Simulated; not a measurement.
# ThP (zincblende): other levels of theory at one geometry

One table from this session's results is given with a row withheld; the runs are named, their logs left out.

Method: DFT at several levels, plane waves, PAW.

1 further run of the same task is left out (set aside as unsound or not needed).

## The system as given

The structure is cubic, space group F-43m (No. 216). The conventional cell has a = 6.438 Å, b = 6.438 Å, c = 6.438 Å, α = 90.00°, β = 90.00°, γ = 90.00°. Th (site symmetry -43m) has 4 P at 2.79 Å as nearest neighbours. Around P (site symmetry -43m) lie 4 Th at 2.79 Å.

Structure file:

```xyz
2
Lattice="0.0000 3.2188 3.2188 3.2188 0.0000 3.2188 3.2188 3.2188 0.0000" Properties=species:S:1:pos:R:3 pbc="T T T"
Th    0.0000    0.0000    0.0000
P     1.6094    1.6094    1.6094
```

An earlier run at PBE left this cell at 33.350 Å³/atom and 0.00 GPa (10×10×10 mesh), no gap.

Levels to run: PBE+SOC; r²SCAN; PBEsol; LDA. Hardware: 2 threads of Arm Neoverse V1, shared host.

Set-up of the first run:

input.yaml reads:

```yaml
crystal:
  lattice:
    - [0.0, 3.2188441688, 3.2188441688]
    - [3.2188441688, 0.0, 3.2188441688]
    - [3.2188441688, 3.2188441688, 0.0]
  atoms:
    - { symbol: Th, position: [0.0, 0.0, 0.0] }
    - { symbol: P, position: [0.25, 0.25, 0.25] }
basis:
  ecutwfc: 420
  ecutrho_ratio: 4
kpoints:
  mp_grid: { grid: [10, 10, 10] }
hamiltonian:
  xc: pbe
scf:
  occupations: { method: gaussian, width: 0.05 }
output:
  forces: true
  stress: true
  eigenvalues: true
  populations: true
  hubbard: { sites: [{ species: Th, l: f }] }
  dos: { projected: true, de: 0.02 }
  write_density: true
  write_potential: true
  elf: true
  volumetric_format: npy
magnetization:
  noncollinear: true
  spin_orbit: true
```

Launch:

```bash
$ dft run input.yaml --threads 2 --pin off --max-ram 3072MiB --backend cpu --events-out ev --progress --plain --runs-dir out
```

Steps of the session up to this table: PBE+SOC; r²SCAN; PBEsol; LDA.

One table of the session follows, with a row left open; its other results are not shown here.

| level | pressure (GPa) |
| --- | --- |
| PBE | 0.0 |
| LDA | -3.2 |
| PBEsol | ? |
| PBE+SOC | -0.2 |
| r²SCAN | 0.3 |

**Question.** Estimate the row for PBEsol.

The run gave: pressure (GPa): -2.1. In the column «pressure (GPa)» it lies between LDA (-3.2) and PBE+SOC (-0.2).

The pressure runs from -3.2 GPa (LDA) to 0.3 GPa (r²SCAN); a negative pressure means that level wants a smaller cell, a positive one a larger cell. Total energies of different levels have different zeros and can't be compared.
